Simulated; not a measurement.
# Equation of state of bromine, solid Br2 (Cmce)

Theory: DFT, PBE, plane waves (420 eV) with PAW, scalar-relativistic.

The cell is scaled uniformly from the relaxed one, with fractional coordinates and shape fixed. Energies are extrapolated to zero smearing, pressures are those at the given smearing. Because the bonds are stretched with the cell, B₀ of this curve lies above the true bulk modulus of such a structure. Magnetic state: spin not included.

```tsv
V (Å³/atom)	E − E₀ (meV/atom)	P (GPa)
35.209	51.8	3.93
36.810	21.0	2.30
38.410	4.7	1.01
40.010	0.0	-0.01
41.611	4.3	-0.82
43.211	15.9	-1.46
44.812	33.0	-1.96
```

Question: Fit a third-order Birch-Murnaghan equation.

Answer: V₀ = 39.98 Å³/atom, B₀ = 23 GPa, B₀′ = 4.9.

This functional, with no dispersion term, lets the cell expand far past the measured one.

Time and hardware: 7 timed runs behind this (PBE equation of state; inputs of 4 atoms) took 8.1 to 11 s of wall time each (median 11 s), on one thread (processor not recorded). The program was a development build.
